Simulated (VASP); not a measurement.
# Ti7N8 (a cell with a defect) in VASP: relaxation of cell and atoms with PBE

Aim: the relaxation of cell and atoms of Ti7N8 (a cell with a defect) with PBE.

All numbers are computed with VASP 6.6.1; they aren't measurements. Logs are shortened: lines on timing, memory, paths and dates and some standing lists are left out, and cuts for length are marked.

### Step 1. Starting point

The cell holds a defect, 30 atoms: a = 7.344 Å, b = 7.344 Å, c = 7.344 Å, α = 109.47°, β = 109.47°, γ = 109.47°.

The cell was built by a generator and needn't be a form met in nature.

### Step 2. Relaxation of cell and atoms, PBE

Contents of INCAR:

```
ALGO = Normal ; EDIFF = 1E-6
EDIFFG = -0.01 ; ENCUT = 600
GGA = PE ; IBRION = 2
ISIF = 3 ; ISMEAR = 1
KPAR = 8 ; LASPH = T
LCHARG = F ; LREAL = F
LWAVE = F ; NELM = 100
NSW = 60 ; PREC = Accurate
SIGMA = 0.2
```

Contents of KPOINTS:

```
k-points
0
Gamma
  5 5 5
```

Contents of POSCAR:

```
Ti7N8
1.0
   -4.2400000000      4.2400000000      4.2400000000
    4.2400000000     -4.2400000000      4.2400000000
    4.2400000000      4.2400000000     -4.2400000000
Ti N
14 16
Direct
    0.0000000000      0.2500000000      0.7500000000
    0.0000000000      0.5000000000      0.5000000000
    0.0000000000      0.7500000000      0.2500000000
    0.0000000000      0.0000000000      0.0000000000
    0.2500000000      0.2500000000      0.5000000000
    0.2500000000      0.5000000000      0.2500000000
    0.5000000000      0.7500000000      0.7500000000
    0.2500000000      0.7500000000      0.0000000000
    0.5000000000      0.0000000000      0.5000000000
    0.5000000000      0.2500000000      0.2500000000
    0.7500000000      0.5000000000      0.7500000000
    0.5000000000      0.5000000000      0.0000000000
    0.7500000000      0.0000000000      0.2500000000
    0.7500000000      0.2500000000      0.0000000000
    0.5000000000      0.7500000000      0.2500000000
    0.5000000000      0.0000000000      0.0000000000
    0.5000000000      0.2500000000      0.7500000000
    0.7500000000      0.5000000000      0.2500000000
    0.5000000000      0.5000000000      0.5000000000
    0.7500000000      0.7500000000      0.0000000000
    0.7500000000      0.0000000000      0.7500000000
    0.0000000000      0.2500000000      0.2500000000
    0.7500000000      0.2500000000      0.5000000000
    0.0000000000      0.5000000000      0.0000000000
    0.0000000000      0.7500000000      0.7500000000
    0.2500000000      0.0000000000      0.2500000000
    0.0000000000      0.0000000000      0.5000000000
    0.2500000000      0.2500000000      0.0000000000
    0.2500000000      0.5000000000      0.7500000000
    0.2500000000      0.7500000000      0.5000000000
```

Potentials or basis: VASP PAW PBE potentials, release 64 (Ti_sv, N).

Launch:

```sh
> cat potpaw_PBE.64/Ti_sv/POTCAR potpaw_PBE.64/N/POTCAR > POTCAR
> mpirun -np 8 vasp_std > vasp.out
```

OUTCAR:

```text
EDIFF = 1E-6
   EDIFFG = -0.01
   ENCUT = 600
   GGA = PE
   IBRION = 2
   ISIF = 3
   ISMEAR = 1
   LASPH = T
   LREAL = F
   NELM = 100
   NSW = 60
   PREC = Accurate

 ion  position               nearest neighbor table
   1  0.000  0.250  0.750-  21 2.12  23 2.12  24 2.12  27 2.12  28 2.12  29 2.12
   2  0.000  0.500  0.500-  18 2.12  22 2.12  23 2.12  25 2.12  29 2.12  30 2.12
   3  0.000  0.750  0.250-  18 2.12  20 2.12  24 2.12  26 2.12  27 2.12  30 2.12
   4  0.000  0.000  0.000-  20 2.12  21 2.12  22 2.12  25 2.12  26 2.12  28 2.12
   5  0.250  0.250  0.500-  17 2.12  19 2.12  22 2.12  26 2.12  27 2.12  29 2.12
   6  0.250  0.500  0.250-  15 2.12  19 2.12  22 2.12  24 2.12  28 2.12  30 2.12
   7  0.500  0.750  0.750-  16 2.12  19 2.12  20 2.12  21 2.12  29 2.12  30 2.12
   8  0.250  0.750  0.000-  15 2.12  16 2.12  24 2.12  25 2.12  26 2.12  29 2.12
   9  0.500  0.000  0.500-  15 2.12  17 2.12  21 2.12  23 2.12  26 2.12  30 2.12
  10  0.500  0.250  0.250-  16 2.12  18 2.12  19 2.12  23 2.12  26 2.12  28 2.12
  11  0.750  0.500  0.750-  17 2.12  19 2.12  20 2.12  23 2.12  24 2.12  25 2.12
  12  0.500  0.500  0.000-  15 2.12  17 2.12  18 2.12  20 2.12  28 2.12  29 2.12
  13  0.750  0.000  0.250-  15 2.12  16 2.12  20 2.12  22 2.12  23 2.12  27 2.12
  14  0.750  0.250  0.000-  16 2.12  17 2.12  18 2.12  21 2.12  22 2.12  24 2.12
  15  0.500  0.750  0.250-   6 2.12   8 2.12   9 2.12  12 2.12  13 2.12
  16  0.500  0.000  0.000-   7 2.12   8 2.12  10 2.12  13 2.12  14 2.12
  17  0.500  0.250  0.750-   5 2.12   9 2.12  11 2.12  12 2.12  14 2.12
  18  0.750  0.500  0.250-   2 2.12   3 2.12  10 2.12  12 2.12  14 2.12
  19  0.500  0.500  0.500-   5 2.12   6 2.12   7 2.12  10 2.12  11 2.12
  20  0.750  0.750  0.000-   3 2.12   4 2.12   7 2.12  11 2.12  12 2.12  13 2.12
  21  0.750  0.000  0.750-   1 2.12   4 2.12   7 2.12   9 2.12  14 2.12
  22  0.000  0.250  0.250-   2 2.12   4 2.12   5 2.12   6 2.12  13 2.12  14 2.12
  23  0.750  0.250  0.500-   1 2.12   2 2.12   9 2.12  10 2.12  11 2.12  13 2.12
  24  0.000  0.500  0.000-   1 2.12   3 2.12   6 2.12   8 2.12  11 2.12  14 2.12
  25  0.000  0.750  0.750-   2 2.12   4 2.12   8 2.12  11 2.12
  26  0.250  0.000  0.250-   3 2.12   4 2.12   5 2.12   8 2.12   9 2.12  10 2.12
  27  0.000  0.000  0.500-   1 2.12   3 2.12   5 2.12  13 2.12
  28  0.250  0.250  0.000-   1 2.12   4 2.12   6 2.12  10 2.12  12 2.12
  29  0.250  0.500  0.750-   1 2.12   2 2.12   5 2.12   7 2.12   8 2.12  12 2.12
  30  0.250  0.750  0.500-   2 2.12   3 2.12   6 2.12   7 2.12   9 2.12

  LATTYP: Found a body centered cubic cell.
 ALAT       =     8.4800000000

  Lattice vectors:

 A1 = (  -4.2400000000,   4.2400000000,   4.2400000000)
 A2 = (   4.2400000000,  -4.2400000000,   4.2400000000)
 A3 = (   4.2400000000,   4.2400000000,  -4.2400000000)

Analysis of symmetry for initial positions (statically):
=====================================================================
 Subroutine PRICEL returns:
 Original cell was already a primitive cell.

 Routine SETGRP: Setting up the symmetry group for a
 body centered cubic supercell.

 Subroutine GETGRP returns: Found  8 space group operations
 (whereof  2 operations were pure point group operations)
 out of a pool of 48 trial point group operations.

The static configuration has the point symmetry C_1h.
 The point group associated with its full space group is D_2h.

Analysis of symmetry for dynamics (positions and initial velocities):
=====================================================================
 Subroutine PRICEL returns:
 Original cell was already a primitive cell.

 Routine SETGRP: Setting up the symmetry group for a
 body centered cubic supercell.

 Subroutine GETGRP returns: Found  8 space group operations
 (whereof  2 operations were pure point group operations)
 out of a pool of 48 trial point group operations.

The dynamic configuration has the point symmetry C_1h.
 The point group associated with its full space group is D_2h.

 Subroutine INISYM returns: Found  8 space group operations
 (whereof  2 operations are pure point group operations),
 and found     1 'primitive' translations

----------------------------------------------------------------------------------------

                                     Primitive cell

  volume of cell :     304.9001

  direct lattice vectors                    reciprocal lattice vectors
    -4.240000000  4.240000000  4.240000000     0.000000000  0.117924528  0.117924528
     4.240000000 -4.240000000  4.240000000     0.117924528  0.000000000  0.117924528
     4.240000000  4.240000000 -4.240000000     0.117924528  0.117924528  0.000000000

  length of vectors
     7.343895424  7.343895424  7.343895424     0.166770467  0.166770467  0.166770467

  position of ions in fractional coordinates (direct lattice)
     0.000000000  0.250000000  0.750000000
     0.000000000  0.500000000  0.500000000
[... 125 lines left out ...]
   ISTART =      0    job   : 0-new  1-cont  2-samecut
   ICHARG =      2    charge: 1-file 2-atom 10-const
   ISPIN  =      1    spin polarized calculation?
   LNONCOLLINEAR =      F non collinear calculations
   LSORBIT =      F    spin-orbit coupling
   LASPH  =      T    aspherical Exc in radial PAW
   ENCUT  =  600.0 eV  44.10 Ry    6.64 a.u.  14.67 14.67 14.67*2*pi/ulx,y,z
   NELM   =    100;   NELMIN=  2; NELMDL= -5     # of ELM steps
   EDIFF  = 0.1E-05   stopping-criterion for ELM
   LREAL  =      F    real-space projection
   EDIFFG = -.1E-01   stopping-criterion for IOM
   NSW    =     60    number of steps for IOM
   IBRION =      2    ionic relax: 0-MD 1-quasi-New 2-CG
   NFREE  =      1    steps in history (QN), initial steepest desc. (CG)
   ISIF   =      3    stress and relaxation
   ISYM   =      2    0-nonsym 1-usesym 2-fastsym
   POTIM  = 0.5000    time-step for ionic-motion
   TEBEG  =    0.0;   TEEND  =   0.0 temperature during run
   PSTRESS=    0.0 pullay stress
   NELECT =     248.0000    total number of electrons
   NUPDOWN=      -1.0000    fix difference up-down
   EMIN   =  10.00;   EMAX   =-10.00  energy-range for DOS
   EFERMI =   0.00;   METHOD = LEGACY
   ISMEAR =     1;   SIGMA  =   0.20  broadening in eV -4-tet -1-fermi 0-gaus
   EFERMI_NEDOS =   21; number of points for ismear=-14 and -15
   IALGO  =     38    algorithm
   IMIX   =      4    mixing-type and parameters
     AMIX     =   0.40;   BMIX     =  1.00
     AMIX_MAG =   1.60;   BMIX_MAG =  1.00
  volume/ion in A,a.u.               =      10.16        68.59
  Fermi-wavevector in a.u.,A,eV,Ry     =   1.528174  2.887831 31.773910  2.335316
  Thomas-Fermi vector in A             =   2.635969
   LORBIT       =      0    0 simple, 1 ext, 2 COOP (PROOUT), +10 PAW based schemes
   GGA     = PE    functional components
   LHFCALC =     F    Hartree Fock is set to
   AEXX    =    0.0000 exact exchange contribution
   IVDW    =     0    specifies the selected vdW correction
   LEPSILON=     F    determine dielectric tensor
   LRPA    =     F    only Hartree local field effects (RPA)
 conjugate gradient relaxation of ions
 non-spin polarized calculation
 Methfessel and Paxton  Order N= 1 SIGMA  =   0.20
  energy-cutoff  :      600.00
  volume of cell :      304.90
 maximum number of plane-waves:     10209
   NGX = 29   NGY = 29   NGZ = 29

--------------------------------------- Ionic step        1  -------------------------------------------

 number of electron     247.9999971 magnetization

 Free energy of the ion-electron system (eV)
  ---------------------------------------------------
  ext. energy  EPLUGINS =         0.00000000
  ---------------------------------------------------
  free energy    TOTEN  =      -289.82331705 eV

  energy without entropy =     -289.82384603  energy(sigma->0) =     -289.82349338

------------------------ aborting loop because EDIFF is reached ----------------------------------------

  FORCE on cell =-STRESS in cart. coord.  units (eV):
  Direction    XX          YY          ZZ          XY          YZ          ZX
  --------------------------------------------------------------------------------------
  -------------------------------------------------------------------------------------
  Total      -12.9212747     -9.9567455     -9.9567455      0.0000000      1.2412421      0.0000000
  in kB      -67.8982186    -52.3203246    -52.3203246      0.0000000      6.5224312      0.0000000
  external PRESSURE =     -57.5129559 kB  Pullay stress =       0.0000000 kB
[... 115 lines left out ...]
--------------------------------------- Ionic step        3  -------------------------------------------

 number of electron     247.9999992 magnetization

 E-fermi :  10.0635     XC(G=0): -12.6238

 val. band max:       10.0580437027   @ k =   0.2000   0.2000  -0.4000
 cond. band min:      10.0662987071   @ k =   0.2000  -0.4000   0.4000
 fundamental gap:      0.0082550045
 Fermi energy:        10.0634890070

 k-point     1 :       0.0000    0.0000    0.0000
  band No.  band energies     occupation
      1     -47.7042      2.00000
      2     -47.6292      2.00000
      3     -47.6286      2.00000
      4     -47.6207      2.00000
      5     -47.6182      2.00000
      6     -47.6180      2.00000
[... 3325 lines left out ...]
    135      11.6110     -0.00000
    136      11.6855     -0.00000

 [... further k-points ...]

 [bands above 136 left out]

------------------------ aborting loop because EDIFF is reached ----------------------------------------

  FORCE on cell =-STRESS in cart. coord.  units (eV):
  Direction    XX          YY          ZZ          XY          YZ          ZX
  --------------------------------------------------------------------------------------
  -------------------------------------------------------------------------------------
  Total       10.2666797      9.9022364      9.9022364      0.0000000     -0.3040835      0.0000000
  in kB       56.0288061     54.0399138     54.0399138      0.0000000     -1.6594886      0.0000000
  external PRESSURE =      54.7028779 kB  Pullay stress =       0.0000000 kB
[... 45 lines left out ...]
  FREE ENERGIE OF THE ION-ELECTRON SYSTEM (eV)
  ---------------------------------------------------
  free  energy   TOTEN  =      -291.0322692545 eV

  energy  without entropy=     -291.0321696821  energy(sigma->0) =     -291.03223606

[... ionic steps 4 to 12 ...]

--------------------------------------- Ionic step       13  -------------------------------------------

 number of electron     248.0000013 magnetization

------------------------ aborting loop because EDIFF is reached ----------------------------------------
[... 123 lines left out ...]
--------------------------------------- Ionic step       15  -------------------------------------------

 number of electron     248.0000012 magnetization

 Free energy of the ion-electron system (eV)
  ---------------------------------------------------
  ext. energy  EPLUGINS =         0.00000000
  ---------------------------------------------------
  free energy    TOTEN  =      -291.29749474 eV

  energy without entropy =     -291.30720964  energy(sigma->0) =     -291.30073304

 E-fermi :   9.7538     XC(G=0): -12.4813

 val. band max:        9.7402201732   @ k =   0.4000   0.2000  -0.0000
 cond. band min:       9.7614225123   @ k =   0.4000   0.0000   0.0000
 fundamental gap:      0.0212023391
 Fermi energy:         9.7537937592

 k-point     1 :       0.0000    0.0000    0.0000
  band No.  band energies     occupation
      1     -48.0594      2.00000
      2     -48.0065      2.00000
      3     -48.0028      2.00000
      4     -47.9998      2.00000
      5     -47.9888      2.00000
      6     -47.9871      2.00000
[... 1368 lines left out ...]
    124       9.7745      0.82560
    125       9.9095      0.03134
    126      10.0195
```

Run time: 57 min. Hardware: 8 MPI ranks of Intel Xeon 6975P-C (Granite Rapids), shared host; peak memory 1.3 GiB.

Results:

| Quantity | Value |
| --- | --- |
| Free energy | -291.2975 eV |
| Relaxed volume | 10.03 Å³/atom |
| Relaxed cell | a = 7.311 Å, b = 7.312 Å, c = 7.312 Å, α = 109.86°, β = 109.28°, γ = 109.28° |
| Space group after relaxing (to 0.05 Å) | Fmmm (No. 69) |
| Energy gained by relaxing | 49.1 meV/atom |
| Ionic steps | 15 |
| Pressure after relaxing | 0.0 GPa |
| Largest force after relaxing | 0.009 eV/Å |
| Band gap on the k mesh | none (metal or under the smearing width) |

Forces in eV/Å, atoms in the order of the input:
```
Ti   0.008  0.002 -0.002
Ti  -0.008 -0.002  0.002
Ti  -0.008  0.002 -0.002
Ti   0.008 -0.002  0.002
Ti   0.000  0.005 -0.004
Ti   0.000  0.002  0.002
Ti   0.000  0.001 -0.001
Ti   0.000 -0.004  0.005
Ti   0.000 -0.001  0.001
Ti   0.000  0.001 -0.001
Ti   0.000 -0.005  0.004
Ti   0.000 -0.001  0.001
Ti   0.000  0.004 -0.005
Ti   0.000 -0.002 -0.002
N    0.000  0.002  0.001
N    0.000 -0.002 -0.001
N    0.000 -0.001 -0.002
N   -0.005  0.003  0.003
N    0.000  0.001  0.002
N    0.000  0.001  0.001
N    0.005  0.003  0.003
N    0.000  0.005 -0.005
N    0.000  0.001  0.001
N    0.000 -0.005  0.005
N    0.000 -0.003  0.003
N    0.000 -0.001 -0.001
N    0.000  0.003 -0.003
N    0.005 -0.003 -0.003
N    0.000 -0.001 -0.001
N   -0.005 -0.003 -0.003
```

Step by step:
| step | energy change (eV) | largest force (eV/Å) | pressure (GPa) | volume (Å³) |
| --- | --- | --- | --- | --- |
| 1 | 0.0000 | 2.2409 | -5.75 | 304.90 |
| 2 | -0.9939 | 0.7800 | 11.08 | 289.08 |
| 3 | -1.2090 | 0.5346 | 5.47 | 293.58 |
| 4 | -1.3907 | 0.4265 | -2.89 | 304.27 |
| 5 | -1.4299 | 0.2970 | -0.57 | 301.03 |
| 6 | -1.4626 | 0.1738 | -0.07 | 300.71 |
| 7 | -1.4638 | 0.1570 | 0.05 | 300.63 |
| 8 | -1.4714 | 0.0654 | 0.09 | 300.69 |
| 9 | -1.4722 | 0.0566 | 0.11 | 300.72 |
| 10 | -1.4736 | 0.0309 | -0.15 | 301.03 |
| 11 | -1.4737 | 0.0264 | -0.20 | 301.08 |
| 12 | -1.4739 | 0.0217 | 0.16 | 300.65 |
| 13 | -1.4740 | 0.0184 | 0.08 | 300.80 |
| 14 | -1.4740 | 0.0189 | 0.05 | 300.81 |
| 15 | -1.4742 | 0.0089 | -0.01 | 300.87 |

Final structure:
```
Ti N
1.0
    -4.20151    4.23069    4.23069
     4.20151   -4.23161    4.23161
     4.20151    4.23161   -4.23161
Ti N
14 16
Direct
  0.00000 0.23623 0.74770
  0.00000 0.51377 0.50230
  0.00000 0.75230 0.26377
  0.00000 0.99770 0.98623
  0.25210 0.24463 0.50747
  0.26228 0.50614 0.25614
  0.50000 0.75445 0.74555
  0.25210 0.75747 0.99463
  0.50000 0.99555 0.50445
  0.50000 0.25445 0.24555
  0.74790 0.50537 0.74253
  0.50000 0.49555 0.00445
  0.74790 0.99253 0.25537
  0.73772 0.24386 0.99386
  0.48995 0.74802 0.24194
  0.51005 0.00198 0.00806
  0.51005 0.25806 0.75198
  0.75140 0.49781 0.24781
  0.48995 0.49194 0.49802
  0.75137 0.75068 0.00068
  0.75140 0.00358 0.75358
  0.00000 0.25144 0.24856
  0.75137 0.25068 0.50068
  0.00000 0.49856 0.00144
  0.00000 0.73823 0.76177
  0.24863 0.99932 0.24932
  0.00000 0.01177 0.48823
  0.24860 0.25219 0.00219
  0.24863 0.49932 0.74932
  0.24860 0.74642 0.49642
```
